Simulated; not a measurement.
These are results of an electronic-structure code, DFT PBE, scalar-relativistic, plane waves, PAW, not measurements. Settings: cutoff 420 eV, Γ-centred meshes spaced at most about 0.3 Å⁻¹, and about 0.25 Å⁻¹ or finer for metals (2π included), Gaussian smearing. Spin is collinear in cells that carry moments; the others ran without spin or lost their moments.

All energies are static (0 K, no zero-point motion).

Two forms of NbIn2S3 were relaxed alike.

A. (no moments)

```xyz
6
Lattice="3.3706 0.0000 0.0000 0.0000 3.3706 0.0000 0.0000 0.0000 10.9341" Properties=species:S:1:pos:R:3 pbc="T T T"
Nb    0.0000    0.0000    6.1718
In    1.6853    1.6853    8.1710
In    0.0000    0.0000    2.6787
S     1.6853    0.0000   10.8038
S     0.0000    1.6853   10.8038
S     1.6853    1.6853    5.1074
```

B. (parallel moments up to 1.4 μB)

```xyz
6
Lattice="5.1948 0.0000 0.0000 -2.5974 4.4988 0.0000 0.0000 0.0000 6.1145" Properties=species:S:1:pos:R:3 pbc="T T T"
In    2.5974    1.4996    3.3516
In    0.0000    2.9992    3.3516
Nb    0.0000    0.0000    5.7475
S    -1.2987    2.2494    0.2726
S     2.5974    0.0000    0.2726
S     1.2987    2.2494    0.2726
```

Question: Which is lower in energy, and by how much?

Answer: A is lower, by 0.33 eV/atom. A has space group P4mm (No. 99), 20.7 Å³/atom and no gap on its mesh; B has space group P6mm (No. 183), 23.8 Å³/atom and no gap. Counting S atoms around In and Nb (those within 1.25 times the shortest such distance or 1.15 times the sum of covalent radii; the shortest distance is added where it is long for a bond; a slash parts the counts of unlike sites), A has Nb 4, In 5 from 3.1 Å/8 from 3.3 Å and B has Nb 6, In 6 from 3.4 Å. A holds S–S nets (shortest 2.38 Å); in B the shortest S–S distance is 2.60 Å, near bonding range too. Their magnetic states differ too. The denser one is the lower, and pressure would at first widen the difference. In A, around Nb lie 4 S at 2.61 Å, 4 In at 3.11 Å, 4 Nb at 3.37 Å and 1 In at 3.49 Å; In on its first site is surrounded by 5 S at 3.06–3.13 Å, 4 Nb at 3.11 Å and 4 In at 3.37 Å; around S on a site of symmetry 2mm lie 4 S at 2.38 Å and 4 In at 3.13–3.28 Å; 2 more sites not described. In B, In is surrounded by 3 In at 3.00 Å, 6 S at 3.39–3.42 Å and 3 Nb at 3.84 Å; around Nb lie 6 S at 2.68 Å and 6 In at 3.84 Å; S is surrounded by 4 S at 2.60 Å, 2 Nb at 2.68 Å and 4 In at 3.39–3.42 Å. Both come from invented guesses. The lowest form computed isn't among them: it has space group P-3m1 (No. 164), 23.9 Å³/atom and lies 0.57 eV/atom below the best shown.

In P4mm an odd number of electrons in the primitive cell allows no gap without spin; a larger cell or a magnetic state could open one. A magnetic state wasn't ruled out in cells without spin, among them P4mm. The magnetic state reached may not be the lowest. Cells relaxed within their symmetry can be saddle points. Some candidate types were left out of the draw beforehand, so a known form may be missing.
